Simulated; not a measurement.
The calculation used an electronic-structure code, DFT PBE, scalar-relativistic, plane waves, PAW. Settings: cutoff 420 eV, Γ-centred meshes spaced at most about 0.3 Å⁻¹, and about 0.25 Å⁻¹ or finer for metals (2π included), Gaussian smearing. No spin polarisation.

Each guess is relaxed in cell and atoms at zero pressure, on a coarse mesh first where it starts far from rest and then on a converged one. The steps can't lower the symmetry of the start, but it can rise. Energies are static (0 K, no zero-point motion).

Two unrelaxed guesses for SrTl4O3:

A.

Space group P-43m (No. 215). a = 6.291 Å, b = 6.291 Å, c = 6.291 Å, α = 90.00°, β = 90.00°, γ = 90.00°
```json
{"atom": "Sr", "site": "1a", "symmetry": "-43m", "x": "0.0000", "y": "0.0000", "z": "0.0000"}
{"atom": "Tl", "site": "4e", "symmetry": ".3m", "x": "0.2074", "y": "0.2074", "z": "0.2074"}
{"atom": "O", "site": "3d", "symmetry": "-42.m", "x": "0.0000", "y": "0.0000", "z": "0.5000"}
```

B.

Space group Pm-3m (No. 221). a = 5.765 Å, b = 5.765 Å, c = 5.765 Å, α = 90.00°, β = 90.00°, γ = 90.00°
```csv
atom,site,symmetry,x,y,z
Sr,1a,m-3m,0.0000,0.0000,0.0000
Tl,3d,4/mm.m,0.5000,0.0000,0.0000
Tl,1b,m-3m,0.5000,0.5000,0.5000
O,3c,4/mm.m,0.0000,0.5000,0.5000
```

Task: Which guess leads to the lower structure, and by how much?

Result: A ends lower, by 0.83 eV/atom. A: P-43m at 31.1 Å³/atom → P-43m at 23.0 Å³/atom; B: Pm-3m at 24.0 Å³/atom → Pm-3m at 24.5 Å³/atom. Counting O atoms around Sr and Tl (those within 1.25 times the shortest such distance or 1.15 times the sum of covalent radii, 1.27 where that leaves under three; the shortest distance is added where it exceeds 1.18 times the sum of covalent radii; a slash parts the counts of unlike sites), the end of A has Sr 6, Tl 3 from 2.7 Å and the end of B has Sr 12 from 4.1 Å, Tl 4 from 2.9 Å/6 from 2.9 Å. End of A. Conventional cell: a = 5.684 Å. Around Sr lie 6 O at 2.84 Å and 4 Tl at 2.98 Å; Tl is surrounded by 3 O at 2.68 Å, 1 Sr at 2.98 Å and 3 Tl at 3.17 Å; around O lie 4 Tl at 2.68 Å and 2 Sr at 2.84 Å. End of B. Conventional cell: a = 5.809 Å. Sr has 6 Tl at 2.90 Å; around Tl on a site of symmetry 4/mmm lie 2 Sr at 2.90 Å and 4 O at 2.90 Å; O has 6 Tl at 2.90 Å; 1 more site not described.

Ends held by symmetry can be saddle points. Spin–orbit coupling, which can matter for Tl, is left out.
